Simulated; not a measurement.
All numbers below come from an electronic-structure code, DFT PBE, scalar-relativistic, plane waves, PAW. Settings: cutoff 420 eV, Γ-centred meshes spaced at most about 0.3 Å⁻¹, and about 0.25 Å⁻¹ or finer for metals (2π included), Gaussian smearing. No spin polarisation.

All energies are static (0 K, no zero-point motion).

**Question.** Which of these relaxed structures of Hf₂Cl is the lowest in energy?
A.

```
Hf Cl
1.0
     0.00000    4.21081    4.21081
     4.21081    0.00000    4.21081
     4.21081    4.21081    0.00000
Hf Cl
4 2
Direct
  0.12500 0.12500 0.12500
  0.62500 0.12500 0.12500
  0.12500 0.12500 0.62500
  0.12500 0.62500 0.12500
  0.50000 0.50000 0.50000
  0.75000 0.75000 0.75000
```

B.

```
Hf Cl
1.0
    -1.56529    1.56529    6.59627
     1.56529   -1.56529    6.59627
     1.56529    1.56529   -6.59627
Hf Cl
2 1
Direct
  0.67302 0.67302 0.00000
  0.32699 0.32699 0.00000
  0.00000 0.00000 0.00000
```

C.

```
Hf Cl
1.0
     6.16544    0.00000    0.00000
     0.00000    6.16544    0.00000
     0.00000    0.00000    3.24516
Hf Cl
4 2
Direct
  0.27444 0.27444 0.00000
  0.22556 0.77444 0.50000
  0.72556 0.72556 0.00000
  0.77444 0.22556 0.50000
  0.00000 0.00000 0.00000
  0.50000 0.50000 0.50000
```

**Answer.** B. The next of these, C, lies 0.36 eV/atom higher. Forms: B I4/mmm; C anti-rutile type, P4_2/mnm; A Fd-3m. Counting Cl atoms around Hf (those within 1.25 times the shortest such distance or 1.15 times the sum of covalent radii; the shortest distance is added where it is long for a bond): B has Hf 4; C has Hf 3; A has Hf 6 from 3.5 Å. All come from invented guesses.

Spin–orbit coupling, which can matter for Hf, is left out. In I4/mmm an odd number of electrons in the primitive cell allows no gap without spin; a larger cell or a magnetic state could open one. A magnetic state wasn't ruled out in cells without spin, among them I4/mmm. Cells relaxed within their symmetry can be saddle points. Some candidate types were left out of the draw beforehand, so a known form may be missing.
